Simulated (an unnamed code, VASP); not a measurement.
# Two plane-wave programs on GaN

Contents of INCAR:

```
SYSTEM = GaN
PREC     = Accurate       ! precision mode
ENCUT    = 520            ! plane-wave cutoff, eV
EDIFF    = 1E-6           ! SCF threshold, eV
ISMEAR   = 0              ! smearing method
SIGMA    = 0.04           ! smearing width, eV
LREAL    = .FALSE.        ! projectors in reciprocal space
LASPH    = .TRUE.         ! aspherical terms in the spheres
NELM     = 100            ! most SCF steps
ALGO     = Normal         ! electronic algorithm
ISIF     = 2              ! what is computed and relaxed
LWAVE    = .FALSE.        ! write WAVECAR
LCHARG   = .TRUE.         ! write CHGCAR
LDIPOL   = .TRUE.       
IDIPOL   = 3            
DIPOL    = 0.5 0.5 0.642
GGA      = PS             ! functional
IVDW     = 12             ! dispersion correction
LELF     = .TRUE.         ! ELF
LVHAR    = .TRUE.       
LVACPOTAV= .TRUE.       
NBANDS   = 16             ! bands
```

Contents of KPOINTS:

```
Automatic mesh
0
G
  12 12 1
  0 0 0
```

The input POSCAR:

```
GaN
1.0
    3.1512655721      0.0000000000      0.0000000000
   -1.5756327861      2.7290760395      0.0000000000
    0.0000000000      0.0000000000     21.3400000000
Ga N
1 1
Direct
    0.0000000000      0.0000000000      0.6413573337
    0.3333333333      0.6666666667      0.6429697932
```

Input for the unnamed code:

```yaml
crystal:
  lattice:
    - [3.1512655721, 0.0, 0.0]
    - [-1.5756327861, 2.7290760395, 0.0]
    - [0.0, 0.0, 21.34]
  atoms:
    - { symbol: Ga, position: [0.0, 0.0, 0.6413573337] }
    - { symbol: "N", position: [0.3333333333, 0.6666666667, 0.6429697932] }
basis:
  ecutwfc: 420
kpoints:
  mp_grid: { grid: [12, 12, 1] }
hamiltonian:
  xc: pbesol
  dispersion: d3bj
scf:
  occupations: { method: gaussian, width: 0.04 }
  n_extra_bands: 6
  max_iter: 160
output:
  forces: true
  eigenvalues: true
  write_density: true
  write_potential: true
  elf: true
  volumetric_format: npy
efield:
  axis: 3
  dipole_correction: true
```

Alike in both runs: task single point; functional PBEsol; dispersion D3(BJ); k mesh 12 × 12 × 1; occupations gaussian, width 0.04 eV; no spin polarisation.

|  | VASP | unnamed code |
| --- | --- | --- |
| version | VASP 6.6.1 | unnamed code |
| potentials or method | VASP PAW PBE potentials, release 64 (Ga_d, N) | scalar-relativistic, plane waves, PAW |
| plane-wave cutoff (eV) | 520 | 420 |
| valence electrons in the cell | 18 | 18 |

```tsv
	VASP	unnamed code	unnamed code less VASP
gap on the k mesh at the Fermi level (eV)	2.50	2.49	-0.008
least direct gap on the mesh (eV)	2.67	2.66	-0.015
rms of the force components (eV/Å)	0.072	0.069	-0.0031
```

Atom by atom the forces differ by 0.003 eV/Å (rms over components). The unnamed code warned: «xc_potential_rough_in_thin_density».

Caveats: the PAW data sets were made with another functional, which shifts forces and pressure a little (VASP).

Time and hardware:

|  | unnamed code | VASP |
| --- | --- | --- |
| wall time | 1.1 s | not given |
| run on | 2 threads | 1 core |
| processor | AMD EPYC 9R45 (Zen 5) | Intel Xeon Platinum 8259CL (Skylake/Cascade Lake) |
| launch command | `dft run input.yaml --threads 2 --pin off --max-ram 5120MiB --backend cpu --events-out ev --progress --plain --runs-dir out` | `mpirun -np 1 vasp_std > vasp.out` |

Each run was timed once on a host shared with other jobs, which can slow it. A time includes anything else that the run computed. The unnamed code was a development build.
